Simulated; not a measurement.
Method: DFT PBE, scalar-relativistic, plane waves, PAW. All cells share a 420 eV cutoff and Γ-centred k meshes spaced at most about 0.3 Å⁻¹ (2π included). No spin polarisation.

These are static total energies at zero pressure.

Compare these two cells of CaIr2S4, each relaxed at this level.

A.

Space group P-3m1 (No. 164). a = 3.687 Å, b = 3.687 Å, c = 11.751 Å, α = 90.00°, β = 90.00°, γ = 120.00°
```tsv
atom	site	symmetry	x	y	z
Ca	1a	-3m.	0.0000	0.0000	0.0000
Ir	2c	3m.	0.0000	0.0000	0.2556
S	2d	3m.	0.6667	0.3333	0.3539
S	2d	3m.	0.6667	0.3333	0.8425
```

B.

Space group Fd-3m:1 (No. 227). a = 10.497 Å, b = 10.497 Å, c = 10.497 Å, α = 90.00°, β = 90.00°, γ = 90.00°
```json
{"atom": "Ca", "site": "8a", "symmetry": "-43m", "x": "0.2500", "y": "0.2500", "z": "0.2500"}
{"atom": "Ir", "site": "16d", "symmetry": ".-3m", "x": "0.1250", "y": "0.8750", "z": "0.3750"}
{"atom": "S", "site": "32e", "symmetry": ".3m", "x": "0.3975", "y": "0.3975", "z": "0.3975"}
```

Problem. Which would you expect to be lower, and how large is the difference?

Solution. B is lower, by 50 meV/atom. A has space group P-3m1 (No. 164), 19.8 Å³/atom and a gap of 0.90 eV on its mesh; B has the spinel type, space group Fd-3m (No. 227), 20.7 Å³/atom and a gap of 1.32 eV. Counting S atoms around Ca and Ir (those within 1.25 times the shortest such distance or 1.15 times the sum of covalent radii, 1.27 where that leaves under three), A has Ca 6, Ir 6 and B has Ca 4, Ir 6. In A, Ca is surrounded by 6 S at 2.82 Å, 2 Ir at 3.00 Å and 6 Ca at 3.69 Å; Ir has 6 S at 2.42 Å and 1 Ca at 3.00 Å; S on its first site is surrounded by 3 Ir at 2.42 Å and 3 S at 3.14 Å; 1 more site not described. In B, Ca has 4 S at 2.68 Å; Ir is surrounded by 6 S at 2.41 Å; S has 3 Ir at 2.41 Å, 1 Ca at 2.68 Å and 3 S at 3.04 Å. Both come from invented guesses.

No dispersion correction is applied, so the spacing and binding between layers, chains or molecules are poorly described (P-3m1), and this can change margins and order among such cells. Spin–orbit coupling, which can matter for Ir, is left out. Kohn–Sham gaps at this level usually fall short of measured ones. Cells relaxed within their symmetry can be saddle points.
